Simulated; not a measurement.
An input and the part of its output that reports the observables at the nuclei.

The cell is a refined structure from the COD, its atoms then relaxed with PBE in this cell.

```yaml
crystal:
  lattice:
    - [1.9431, -5.1059, 0.0]
    - [1.9431, 5.1059, 0.0]
    - [0.0, 0.0, 10.2624]
  atoms:
    - { symbol: Ta, position: [0.8016667168, 0.1983332832, 0.75] }
    - { symbol: Ta, position: [0.1983332832, 0.8016667168, 0.25] }
    - { symbol: Ta, position: [0.8662592499, 0.1337407501, 0.0596729685] }
    - { symbol: Ta, position: [0.1337407501, 0.8662592499, 0.5596729685] }
    - { symbol: Ta, position: [0.1337407501, 0.8662592499, 0.9403270315] }
    - { symbol: Ta, position: [0.8662592499, 0.1337407501, 0.4403270315] }
    - { symbol: "N", position: [0.2363285708, 0.7636714292, 0.75] }
    - { symbol: "N", position: [0.7636714292, 0.2363285708, 0.25] }
    - { symbol: "N", position: [0.9530200057, 0.0469799943, 0.6200413418] }
    - { symbol: "N", position: [0.0469799943, 0.9530200057, 0.1200413418] }
    - { symbol: "N", position: [0.0469799943, 0.9530200057, 0.3799586582] }
    - { symbol: "N", position: [0.9530200057, 0.0469799943, 0.8799586582] }
    - { symbol: "N", position: [0.6905137325, 0.3094862675, 0.5733712319] }
    - { symbol: "N", position: [0.3094862675, 0.6905137325, 0.0733712319] }
    - { symbol: "N", position: [0.3094862675, 0.6905137325, 0.4266287681] }
    - { symbol: "N", position: [0.6905137325, 0.3094862675, 0.9266287681] }
kpoints:
  mp_grid: { grid: [8, 8, 3] }
scf:
  occupations: { method: fermi_dirac, width: 0.02 }
hamiltonian:
  xc: r2scan
  pseudopotentials: { kind: paw }
output:
  forces: true
  stress: true
  populations: true
  efg:
    quadrupole_moments_barn: { Ta: 3.17, "N": 0.02044 }
    contact_densities: true
```

```sh
dft run input.yaml --threads 4 --pin off --max-ram 8192MiB --backend cpu --events-out ev --progress --plain --runs-dir out
```

Of the output, the block on the nuclei alone is shown; the set-up, the SCF iterations, energies, forces and stress are cut. One atom of each set with nearly equal values is shown.

```
--- PAW observables at the nuclei: V_zz in 10²¹ V/m², potentials from the cell's mean, atoms counted from 1 ---
  atom   1  Ta V_zz =    -9.988877   η = 0.0614   by run symmetry: allowed   C_q = -765.6500 MHz
            electrostatic potential = -14490.979801 V   contact ρ = 8150757.985136 e/Å³
  atom   3  Ta V_zz =   +10.523898   η = 0.6347   by run symmetry: allowed   C_q = +806.6595 MHz
            electrostatic potential = -14491.278640 V   contact ρ = 8150764.585687 e/Å³
  atom   7  N  V_zz =    +0.707302   η = 0.1373   by run symmetry: allowed   C_q = +0.3496 MHz
            electrostatic potential = -521.800835 V   contact ρ = 1411.137238 e/Å³
  atom   9  N  V_zz =    -2.406643   η = 0.8357   by run symmetry: allowed   C_q = -1.1895 MHz
            electrostatic potential = -522.254457 V   contact ρ = 1412.093425 e/Å³
  atom  13  N  V_zz =    +0.650417   η = 0.0266   by run symmetry: allowed   C_q = +0.3215 MHz
            electrostatic potential = -522.029788 V   contact ρ = 1411.173198 e/Å³
```

Hardware: 4 threads of Arm Neoverse V2 (aarch64; 8 cores open to the job, memory cap 8.0 GiB, no GPU), a shared host with a load of 0.4 a core. Wall time 29 s, CPU time 1.9 min, peak memory 1.6 GiB.

Without spin–orbit coupling the gradients at and beside Ta can be off by some per cent, at some sites by more. With these PAW files V_zz is typically within 2 to 3 % of all-electron values, but misses above 10 % occur on Ta.
